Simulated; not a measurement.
**BP: from a guess to a relaxed structure**

These are results of DFT PBE, scalar-relativistic, plane waves, PAW, not measurements. Cutoff 420 eV, Gaussian smearing, Γ-centred meshes. Cell and atoms relax first on a coarse mesh and then on a finer one. In between, the cell is made exact in the group found at 0.06 Å. In metals the finer mesh still leaves noise of several meV/atom or more. The steps can't lower the symmetry of their start. No spin polarisation.

The guess for BP was made by a generator: 3-connected net, two elements alternating (P-6m2, No. 187). The dimensions are guesses.

Space group P-6m2 (No. 187). a = 7.896 Å, b = 7.896 Å, c = 3.158 Å, α = 90.00°, β = 90.00°, γ = 120.00°
```tsv
atom	site	symmetry	x	y	z
B	3j	mm2	0.5333	0.0667	0.0000
B	1d	-6m2	0.3333	0.6667	0.5000
P	3k	mm2	0.4667	0.9333	0.5000
P	1e	-6m2	0.6667	0.3333	0.0000
```

Energies over the elements count from the elements' standard structures at the same level, with no fitted energy shifts. The references include black phosphorus.

Question: Where does the relaxation end?

Answer: The symmetry stays P-6m2 (No. 187). The volume per atom grows by 8.3 %, from 21.3 to 23.1 Å³. The shortest distance goes from 1.82 Å (B–P) to 1.83 Å (B–P). Conventional cell: a = 8.268 Å, c = 3.119 Å. Around B on a site of symmetry mm2 lie 3 P at 1.83–1.91 Å; B on a site of symmetry -6m2 is surrounded by 3 P at 1.90 Å; P on a site of symmetry mm2 is surrounded by 3 B at 1.83–1.90 Å; P on a site of symmetry -6m2 has 3 B at 1.91 Å.

```
B P
1.0
     8.26817    0.00000    0.00000
    -4.13409    7.16045    0.00000
     0.00000    0.00000    3.11852
B P
4 4
Direct
  0.53354 0.06708 0.00000
  0.93292 0.46646 0.00000
  0.53354 0.46646 0.00000
  0.33333 0.66667 0.50000
  0.46628 0.93257 0.50000
  0.06743 0.53372 0.50000
  0.46628 0.53372 0.50000
  0.66667 0.33333 0.00000
```

Question: Give its energy and gap.

Answer: The formation energy is +0.19 eV/atom and the gap on the 6×6×12 mesh of the 8-atom cell is 0 eV (a metal).

The separate elements lie lower, so it is unstable against them.

The last run used Gaussian smearing of 0.10 eV. The reference form of P is held partly by dispersion forces, which this level lacks. A later test with randomly moved atoms came back to the same energy, though modes that don't fit the test's cell weren't probed. Another cell of BP relaxed alike, in P3_121, lies 0.43 eV/atom lower, so this cell isn't the stable form at this level.

Wall-clock times, where recorded: PBE single point (8 atoms), 5.6 s; PBE cell relaxation (3 runs, 8 to 12 atoms), 29 s to 1.8 min each. They ran on one thread of Arm Neoverse N1 or Arm Neoverse V1. Launch command: `dft run input.yaml --threads 1 --pin off --max-ram 2560MiB --backend cpu --events-out ev --progress --plain --runs-dir out`. Each time covers all that its run computed. The hosts were shared, so the times are rough. The program was a development build.
